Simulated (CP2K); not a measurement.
The system is ZrAs.

```
CELL_PARAMETERS angstrom
3.10380 0.00000 0.00000
-1.55190 2.68797 0.00000
0.00000 0.00000 5.40108
ATOMIC_POSITIONS crystal
Zr 0.00000 0.00000 0.00000
As 0.00000 0.00000 0.50000
```

The cell was built by a generator and needn't be a form met in nature.

Base run:

* Program: CP2K 2026.2
* Functional: PBEsol
* Dispersion: D3(BJ)+ATM
* Potentials or basis: POTENTIAL_UZH Zr GTH-PBE-q12, As GTH-PBE-q5; TZVP-MOLOPT-PBE-GTH basis
* Density cutoff: 6123 eV
* k mesh: 10 × 10 × 5
* Occupations: fermi-dirac, width 0.05 eV
* Spin: no spin polarisation

Its results: band gap on the k mesh none (metal or under the smearing width); pressure -5.2 GPa.

**Question.** The run is repeated on the same cell with these changes: dispersion from D3(BJ)+ATM to none. What comes out?

**Answer.** Band gap on the k mesh none (metal or under the smearing width); pressure -2.1 GPa.

Dispersion adds attraction, which lowers the pressure at fixed volume and, as a term added to the energy, leaves the levels alone.

Caveats: the potentials were made for another functional, which shifts forces and pressure; the basis of atomic orbitals isn't converged, which shifts pressures, moduli and gaps; pairwise dispersion overbinds metals, which lowers pressure and volume (some runs).

Not every run made on this cell is shown here.

Time and hardware: of two timed runs behind this (inputs of 2 atoms), the shorter took 62 s of wall time and the longer 70 s, on one thread of Arm Neoverse V1. For example: PBEsol single point, 62 s. Launch command: `OMP_NUM_THREADS=1 cp2k.psmp -i zras_scf.inp -o zras_scf.out`. The hosts were shared, so the times are rough.
